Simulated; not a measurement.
This trial cell of Al2GaN3 was written down by chemical analogy (Cmc2_1, No. 36). Its size is a guess.

```xyz
12
Lattice="4.8107 -2.7768 0.0000 4.8107 2.7768 0.0000 0.0000 0.0000 5.1744" Properties=species:S:1:pos:R:3 pbc="T T T"
Al    6.4145   -0.9258    2.5872
Al    3.2068   -0.9258    2.5872
Al    6.4145    0.9258    0.0000
Al    3.2068    0.9258    0.0000
Ga    4.8107    1.8510    2.5872
Ga    4.8107   -1.8510    0.0000
N     3.2068    0.9258    1.9663
N     6.4145    0.9258    1.9663
N     4.8107   -1.8510    1.9663
N     4.8107    1.8510    4.5535
N     3.2068   -0.9258    4.5535
N     6.4145   -0.9258    4.5535
```

Method: DFT PBE, scalar-relativistic, plane waves, PAW. Cutoff 420 eV, Gaussian smearing, Γ-centred meshes. Cell and atoms relax first on a coarse mesh, the cell is then made exact in the group found at 0.06 to 0.08 Å, and last on a converged mesh; the steps can't lower the symmetry of their start. No spin polarisation.

A guess keeps its type if space group and coordination stay and the shape of the cell changes little (axis ratios within about 15 %, angles within 6°); the volume may change.

Question: Does this structure survive the relaxation?

Answer: It keeps its type. The symmetry stays Cmc2_1 (No. 36). The volume per atom shrinks by 4.4 %, from 11.5 to 11.0 Å³. The shortest distance goes from 1.95 Å (Al–N and Ga–N) to 1.90 Å (Al–N). Counting neighbours within 15 % of an atom's shortest distance, the start has Al 4, Ga 4, N 4 and the end Al 4, Ga 4, N 4.

Formation energies are uncorrected and refer to the elements' standard structures at the same level (N₂ as a molecule).

Question: At what energy does it end?

Answer: −1.057 eV/atom. It lies below the elements, which doesn't yet make it stable against other compounds or structures.

The last run used a 6×6×6 mesh for its 12-atom cell and Gaussian smearing of 0.02 eV. Symmetry constrained the relaxation, so the result can be a saddle point.

Time and hardware: of two of the runs behind this (PBE cell relaxation; inputs of 12 atoms), the shorter took 47 s of wall time and the longer 4 min, on one thread of Arm Neoverse N1. Launch command: `dft run input.yaml --threads 1 --pin off --max-ram 2560MiB --backend cpu --events-out ev --progress --plain --runs-dir out`. The hosts were shared, and the program was a development build.
